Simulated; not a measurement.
Si4S: from a guess to a relaxed structure

Level of theory: DFT PBE, scalar-relativistic, plane waves, PAW. Cutoff 420 eV, Gaussian smearing, Γ-centred meshes. Cell and atoms relax first on a coarse mesh, the cell is then made exact in the group found at 0.06 to 0.08 Å, and last on a converged mesh; the steps can't lower the symmetry of their start. No spin polarisation.

This trial cell of Si4S was written down by chemical analogy (Pmma, No. 51). Its size is a guess.

```
Si S
1.0
     3.81768    0.00000    0.00000
     0.00000    3.81768    0.00000
     0.00000    0.00000   14.91282
Si S
8 2
Cartesian
  2.8633 0.0000 4.7274
  2.8633 1.9088 3.3852
  0.9544 0.0000 10.1855
  0.9544 1.9088 11.5276
  2.8633 1.9088 12.8847
  2.8633 0.0000 14.2417
  0.9544 0.0000 0.6711
  0.9544 1.9088 2.0281
  0.9544 0.0000 5.9651
  2.8633 0.0000 8.9477
```

The zero of energy is the elements' standard structures at the same level; no fitted shifts are applied.

**Question.** What does it relax into?

**Answer.** The symmetry stays Pmma (No. 51). The volume per atom grows by 5.8 %, from 21.7 to 23.0 Å³. The shortest distance goes from 2.28 Å (Si–S) to 2.23 Å (Si–S). Conventional cell: a = 3.639 Å, b = 3.909 Å, c = 16.161 Å. Si on its first site is surrounded by 2 S at 2.23 Å and 2 Si at 2.36 Å; Si on its second site is surrounded by 4 Si at 2.32–2.36 Å; Si on its third site has 4 Si at 2.32–2.37 Å; Si on its fourth site is surrounded by 4 Si at 2.32–2.37 Å; S has 2 Si at 2.23 Å.

```cif
data_structure
_symmetry_space_group_name_H-M 'P 1'
_symmetry_Int_Tables_number 1
_cell_length_a 3.6386
_cell_length_b 3.9088
_cell_length_c 16.1610
_cell_angle_alpha 90.000
_cell_angle_beta 90.000
_cell_angle_gamma 90.000
_cell_volume 229.85
loop_
_atom_site_label
_atom_site_type_symbol
_atom_site_fract_x
_atom_site_fract_y
_atom_site_fract_z
_atom_site_occupancy
Si1 Si 0.75000 0.00000 0.29882 1
Si2 Si 0.75000 0.50000 0.21674 1
Si3 Si 0.25000 0.00000 0.70118 1
Si4 Si 0.25000 0.50000 0.78326 1
Si5 Si 0.75000 0.50000 0.87256 1
Si6 Si 0.75000 0.00000 0.95545 1
Si7 Si 0.25000 0.00000 0.04455 1
Si8 Si 0.25000 0.50000 0.12744 1
S1 S 0.25000 0.00000 0.37905 1
S2 S 0.75000 0.00000 0.62095 1
```

**Question.** How does it come out in energy, and is it a metal?

**Answer.** The formation energy is −0.113 eV/atom and the gap on the 10×10×4 mesh of the 10-atom cell is 0.26 eV.

It lies below the elements, which doesn't yet make it stable against other compounds or structures.

The last run used Gaussian smearing of 0.01 eV. No dispersion correction is applied, so the spacing and binding between layers, chains or molecules are poorly described. Kohn–Sham gaps at this level usually fall short of measured ones. The reference form of S is held partly by dispersion forces, which this level lacks. Small gaps are read on the mesh alone, and bands can cross between its points. A later test with randomly moved atoms came back to the same energy, though modes that don't fit the test's cell weren't probed.

Time and hardware: of two of the runs behind this (PBE cell relaxation; inputs of 10 atoms), the shorter took 25 s of wall time and the longer 6.6 min, on one thread of Intel Xeon at 2.7 GHz. Launch command: `dft run input.yaml --threads 1 --pin off --max-ram 2560MiB --backend cpu --events-out ev --progress --plain --runs-dir out`. The hosts were shared, and the program was a development build.
